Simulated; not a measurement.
## What strain does to Li2Se (antifluorite)

Li2Se (antifluorite), relaxed with r2SCAN. Space group Fm-3m (No. 225), cubic; a = 5.987 Å in the conventional setting, 17.88 Å³ an atom. Se has 8 Li at 2.59 Å; Li has 4 Se at 2.59 Å.

The axes x, y and z are those of this cell:
```xyz
3
Lattice="0.0000 2.9935 2.9935 2.9935 0.0000 2.9935 2.9935 2.9935 0.0000" Properties=species:S:1:pos:R:3 pbc="T T T"
Se    0.0000    0.0000    0.0000
Li    1.4968    1.4968    1.4968
Li    4.4903    4.4903    4.4903
```

Unstrained: With PBE the valence top lies at Γ and the conduction bottom at X, 2.974 eV higher; the smallest vertical gap, at Γ, is 3.418 eV. r2SCAN gives an indirect gap of 3.478 eV, from Γ to X; the least direct gap is 4.096 eV at Γ. The HSE06 gap is indirect, 3.816 eV (Γ to X), below the direct gap of 4.382 eV at Γ. Meshes: PBE 8×8×8, r2SCAN 8×8×8, HSE06 6×6×6. Strains are changes of length per length, and xy shears are angles. After each strain the atoms were relaxed again with r2SCAN within the symmetry that the strain leaves, so tilts or polar shifts that break it weren't tested; points keep the names that they have in the unstrained zone. No spin polarisation and no zero-point or thermal motion.

Changes of the least gap in eV (an overlap counts as a negative gap):
```
                                                      strain  volume change (%)  space group     PBE  r2SCAN   HSE06  energy rise, r2SCAN (meV/atom)
                                     uniaxial -2.0 % along z               -2.0       I4/mmm  -0.112  -0.113  -0.114                             1.5
                            isotropic -5.0 % on every length              -14.3        Fm-3m  -0.163  -0.152  -0.160                            50.7
epitaxial -1.0 % in the xy plane, free normal strain +0.50 %               -1.5       I4/mmm  -0.049  -0.049  -0.050                             0.8
                                     uniaxial -2.5 % along x               -2.5       I4/mmm  -0.140  -0.142  -0.142                             2.4
                 xy shear, engineering strain (angle) +2.0 %                0.0         Immm  -0.043  -0.044  -0.043                             0.7
```

Uniaxial -2.0 % along z, other directions held. HSE06: the gap goes from 3.816 to 3.702 eV (-0.114 eV); the X points, equivalent before, split by 79 meV, and the conduction bottom lies at those like (1/2, 1/2, 0); with r2SCAN the top three valence levels at Γ, degenerate before, become 1+2 from the top over 67 meV. Stress change with r2SCAN, compression positive: xx +0.38, yy +0.38, zz +1.45 GPa.

Isotropic -5.0 % on every length. HSE06: the gap goes from 3.816 to 3.656 eV (-0.160 eV). Stress change with r2SCAN, compression positive: xx +7.30, yy +7.30, zz +7.30 GPa. For HSE06, dE_g/d ln V = 1.0 eV over this step.

Epitaxial -1.0 % in the xy plane, free normal strain +0.50 %. HSE06: the gap goes from 3.816 to 3.766 eV (-0.050 eV); with r2SCAN the top three valence levels at Γ, degenerate before, become 2+1 from the top over 53 meV. Stress change with r2SCAN, compression positive: xx +0.82, yy +0.82, zz 0.00 GPa.

Uniaxial -2.5 % along x, other directions held. HSE06: the gap goes from 3.816 to 3.674 eV (-0.142 eV); the X points, equivalent before, split by 100 meV, and the conduction bottom lies at those like (0, 1/2, 1/2); with r2SCAN the top three valence levels at Γ, degenerate before, become 1+2 from the top over 83 meV. Stress change with r2SCAN, compression positive: xx +1.82, yy +0.48, zz +0.48 GPa.

Xy shear, engineering strain (angle) +2.0 %. HSE06: the gap goes from 3.816 to 3.773 eV (-0.043 eV); with r2SCAN the top three valence levels at Γ, degenerate before, become 1+1+1 from the top over 81 meV. Stress change with r2SCAN, compression positive: xx +0.01, yy +0.01, zz +0.01, xy -0.60 GPa.

The runs are scalar-relativistic, without spin-orbit coupling.

The meshes of the hybrids are coarse, so their gaps aren't converged to the digits shown.

The splittings at Γ are without spin-orbit coupling, which regroups them where it is of like size or larger.

Wall-clock times with 3 atoms in the input: PBE single point (6 runs), 1.1 to 2.7 s each; r2SCAN single point (6 runs), 2.1 to 7.2 s each; HSE06 single point (6 runs), 61 to 86 s each. They ran on 2 threads of Arm Neoverse V1. Launch command: `dft run input.yaml --threads 2 --pin off --max-ram 2211MiB --backend cpu --events-out ev --progress --plain --runs-dir out`. The times give a sense of scale, and aren't a controlled comparison. The hosts were shared with other jobs. The program was a development build.
